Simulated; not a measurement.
**Two states of CoCl₂**

```
Co Cl
1.0
     5.87097    0.00000    0.00000
     0.00000    5.87097    0.00000
     0.00000    0.00000    3.85929
Co Cl
2 4
Cartesian
  0.0000 0.0000 0.0000
  2.9355 2.9355 1.9296
  1.7848 1.7848 0.0000
  4.0862 4.0862 0.0000
  4.7203 1.1507 1.9296
  1.1507 4.7203 1.9296
```

Single point with PBE. Cutoff 420 eV, PAW datasets, 4×4×6 Γ-centred k mesh, fermi-dirac filling (width 0.0358 eV).

State A: Co1 up, Co2 down (collinear spin). State B: Co1 up, Co2 up (collinear spin).

Question: Which state is lower, and how do they differ?

Answer: State A is lower by 15.6 meV an atom at zero smearing.

```csv
state,free energy (meV/atom),largest moment in a small sphere (μB),net moment (μB/cell),gap on mesh (eV),pressure (GPa),largest force (eV/Å)
A,0.0,2.48,0.00,0.44,-4.8,0.15
B,15.6,2.56,6.00,0.24,-4.6,0.13
```

Origin: a known structure type with other elements, at an estimated volume, so it need not be a known compound. Caveats: gaps of Fe, Co and Ni magnets come out low on these datasets.

Run times: of two timed runs behind this (inputs of 6 atoms), the shorter took 66 s of wall time and the longer 81 s, on one thread (processor not recorded). The program was a development build.
